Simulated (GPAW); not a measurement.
Write an ASE script for GPAW 26.7.0 that does the following.

```yaml
Task: single point
Functional: PBE
Potentials_or_basis: PAW data sets generated in the run's folder for this functional
Cutoff: 800 eV
Basis: pw
k_mesh: 8 × 8 × 6
Occupations: fermi-dirac, width 0.05 eV
Spin: no spin polarisation
Maxiter: 150
```

The structure of CuO lies in POSCAR:

```
CuO
1.0
    3.1754955000      0.0000000000      0.0000000000
    0.0000000000      3.1754955000      0.0000000000
    0.0000000000      0.0000000000      4.6495318700
Cu O
2 2
Direct
    0.0000000000      0.0000000000      0.0000000000
    0.5000000000      0.5000000000      0.0000000000
    0.5000000000      0.0000000000      0.2670000000
    0.0000000000      0.5000000000      0.7330000000
```

The cell was built by a generator and needn't be a form met in nature.

The input as run:

run.py

```python
from ase.dft.bandgap import bandgap
from ase.io import read, write
from ase.units import GPa
from gpaw import GPAW, PW, setup_paths

setup_paths.insert(0, '.')

atoms = read('POSCAR')

calc = GPAW(mode=PW(800),
            xc='PBE',
            kpts={'size': (8, 8, 6), 'gamma': True},
            occupations={'name': 'fermi-dirac', 'width': 0.05},
            nbands=33,
            convergence={'density': 1e-05, 'energy': 1e-05},
            maxiter=150,
            txt='gpaw.txt')
atoms.calc = calc
energy = atoms.get_potential_energy()
forces = atoms.get_forces()
stress = atoms.get_stress()
calc.write('gs.gpw')
write('result.traj', atoms)
print(f'Energy: {energy:.6f} eV')
print('Forces (eV/A):')
print(forces.round(4))
print('Stress (GPa):', (stress / GPa).round(3))
print('Fermi level:', round(calc.get_fermi_level(), 4), 'eV')
print(f'Gap: {bandgap(calc)[0]:.4f} eV, direct: {bandgap(calc, direct=True)[0]:.4f} eV')
```

Potentials or basis: PAW data sets generated in the run's folder for this functional, pw.

The run is started by

```console
$ gpaw-setup -f PBE Cu O
$ OMP_NUM_THREADS=1 python run.py
```

It gave:

```json
{"Pressure": "18.6 GPa", "Largest force": "0.664 eV/Å", "Band gap on the k mesh": "none (metal or under the smearing width)"}
```

Caveat: with this Cu data set, volumes or pressures lay over 1.5 % or 2 GPa off other programs in two to four cells of ten; the run has no spin polarisation; semilocal functionals often make such compounds metallic where correlation or magnetic order opens a gap, which also shifts bond lengths.

It took 93 s on 1 thread of Arm Neoverse V2, on a shared host, peak memory 0.28 GiB.
